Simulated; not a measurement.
This run works on a generated trial structure, not on a known crystal.

Input and command of a plane-wave DFT calculation:

```yaml
crystal:
  lattice:
    - [-3.3603466585, 3.3603466585, 3.3603466585]
    - [3.3603466585, -3.3603466585, 3.3603466585]
    - [3.3603466585, 3.3603466585, -3.3603466585]
  atoms:
    - { symbol: Zr, position: [0.0, 0.5, 0.5] }
    - { symbol: Zr, position: [0.5, 0.0, 0.5] }
    - { symbol: Zr, position: [0.5, 0.5, 0.0] }
    - { symbol: Pd, position: [0.0, 0.0, 0.0] }
    - { symbol: Se, position: [0.4438179467, 0.0, 0.0] }
    - { symbol: Se, position: [0.0, 0.4438179467, 0.0] }
    - { symbol: Se, position: [0.0, 0.0, 0.4438179467] }
    - { symbol: Se, position: [0.5561820533, 0.5561820533, 0.5561820533] }
basis:
  ecutwfc: 420
kpoints:
  mp_grid: { grid: [8, 8, 8] }
hamiltonian:
  xc: pbe
scf:
  occupations: { method: gaussian, width: 0.1 }
output:
  forces: true
  stress: true
  eigenvalues: true
  write_density: true
  write_potential: true
  elf: true
  volumetric_format: npy
relax:
  adjacent_minimum: "off"
  f_tol: 0.01
  max_steps: 80
  cell: { stress_tol: 0.05 }
```

```bash
dft run input.yaml --threads 1 --pin off --max-ram 2560MiB --backend cpu --events-out ev --progress --plain --runs-dir out
```

Processor: Arm Neoverse V2, 1 thread, on a host shared with other jobs.

How long does it run, and how much memory does it take?

About 3.1 min, peak memory 0.54 GiB. It solves 71 bands at 29 k points (after reduction by symmetry) with about 2899 plane waves (on the last cell), in 39 SCF iterations over 5 ionic steps.
